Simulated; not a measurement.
One structure, 3 elements: SO3, SeO3, TeO3

Plane-wave DFT with scalar-relativistic PAW potentials, cutoff 420 eV, Γ-centred meshes chosen by cell and gap, Gaussian smearing with energies taken to zero width. Every cell was relaxed (cell and atoms) in a run of its own, within the symmetry of its start. Functional: PBE.

All members share space group Pm-3m and the same sites; only the element on one set of sites changes (S, Se, Te). Members needn't be the stable form of their composition. Energies over the elements, where given, are against the elements' standard states in the same functional (H₂, N₂, O₂ and halogens uncorrected, Hg as a solid). The first member:

Space group Pm-3m (No. 221). a = 3.393 Å, b = 3.393 Å, c = 3.393 Å, α = 90.00°, β = 90.00°, γ = 90.00°
```
atom site symmetry x y z
   S    1a m-3m  0.0000  0.0000  0.0000
   O    3d    4/mm.m  0.5000  0.0000  0.0000
```

| compound | V (Å³/atom) | a (Å) | energy over elements (eV/atom) |
| --- | --- | --- | --- |
| SO3 | 9.77 | 3.393 | 0.248 |
| TeO3 | 14.20 | 3.844 | -0.572 |

**Question.** Predict the member with Se.

**Answer.** V (Å³/atom) 12.46, a (Å) 3.680, energy over elements (eV/atom) 0.175. Interpolating linearly in period between S and Te would give 11.98 Å³/atom (3.8 % too small), with -0.162 eV/atom over the elements. Over the whole series the volume grows at each step down the group; all are metallic on the mesh; binding against the elements strengthens.

Spin-orbit coupling is left out, which matters for the bands of heavy elements. Spin polarisation was left out, and a magnetic state may lie lower.

Run times: 7 timed runs behind this (inputs of 2 to 32 atoms) took 9.8 to 42 s of wall time each (median 23 s), on 1 to 10 threads of various Arm Neoverse and Intel Xeon processors (where recorded). Launch command of the longest: `dft run input.yaml --threads 1 --pin off --max-ram 2560MiB --backend cpu --events-out ev --progress --plain --runs-dir out`. Some hosts were shared, and the program was a development build.
